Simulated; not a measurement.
The calculation used DFT PBE, scalar-relativistic, plane waves, PAW. Settings: cutoff 420 eV, Γ-centred meshes spaced at most about 0.3 Å⁻¹, and about 0.25 Å⁻¹ or finer for metals (2π included), Gaussian smearing. Spin is collinear in cells that carry moments; the others ran without spin or lost their moments.

All energies are static (0 K, no zero-point motion).

Problem. Order these relaxed structures of Be3NiS4 by energy, lowest first, with the energy over the lowest of them.
A.
(no moments)
```xyz
8
Lattice="4.6513 0.0000 0.0000 0.0000 4.6513 0.0000 0.0000 0.0000 4.6513" Properties=species:S:1:pos:R:3 pbc="T T T"
Be    2.3257    0.0000    2.3257
Be    2.3257    2.3257    0.0000
Be    0.0000    2.3257    2.3257
Ni    0.0000    0.0000    0.0000
S     2.3257    2.3257    2.3257
S     2.3257    0.0000    0.0000
S     0.0000    2.3257    0.0000
S     0.0000    0.0000    2.3257
```

B.
(parallel moments up to 0.9 μB)
```xyz
8
Lattice="4.9744 0.0000 0.0000 0.0000 4.9744 0.0000 0.0000 0.0000 4.9744" Properties=species:S:1:pos:R:3 pbc="T T T"
Be    2.4872    0.0000    0.0000
Be    0.0000    0.0000    2.4872
Be    0.0000    2.4872    0.0000
Ni    0.0000    0.0000    0.0000
S     1.2785    1.2785    1.2785
S     3.6959    3.6959    1.2785
S     3.6959    1.2785    3.6959
S     1.2785    3.6959    3.6959
```

C.
(parallel moments up to 1.2 μB)
```xyz
8
Lattice="4.9587 0.0000 0.0000 0.0000 4.9587 0.0000 0.0000 0.0000 4.9587" Properties=species:S:1:pos:R:3 pbc="T T T"
Be    2.4794    2.4794    0.0000
Be    2.4794    0.0000    2.4794
Be    0.0000    2.4794    2.4794
Ni    0.0000    0.0000    0.0000
S     1.2865    1.2865    1.2865
S     1.2865    3.6722    3.6722
S     3.6722    1.2865    3.6722
S     3.6722    3.6722    1.2865
```

D.
(no moments)
```xyz
8
Lattice="4.9351 0.0000 0.0000 0.0000 4.9351 0.0000 0.0000 0.0000 4.9351" Properties=species:S:1:pos:R:3 pbc="T T T"
Be    2.4675    2.4675    0.0000
Be    2.4675    0.0000    2.4675
Be    0.0000    2.4675    2.4675
Ni    0.0000    0.0000    0.0000
S     1.2738    1.2738    1.2738
S     1.2738    3.6613    3.6613
S     3.6613    1.2738    3.6613
S     3.6613    3.6613    1.2738
```

Solution. C (0 meV/atom), D (25 meV/atom), B (167 meV/atom), A (335 meV/atom). Forms: C P-43m; D P-43m; B P-43m; A Pm-3m. Counting S atoms around Be and Ni (those within 1.25 times the shortest such distance or 1.15 times the sum of covalent radii): C has Be 4, Ni 4; D has Be 4, Ni 4; B has Be 4, Ni 4; A has Be 6, Ni 6. All come from invented guesses.

The k mesh leaves some 4 meV/atom of noise in the energy of each metallic cell. No Hubbard U is applied to the 3d shell of Ni. The magnetic state reached may not be the lowest. Cells relaxed within their symmetry can be saddle points. Some candidate types were left out of the draw beforehand, so a known form may be missing.
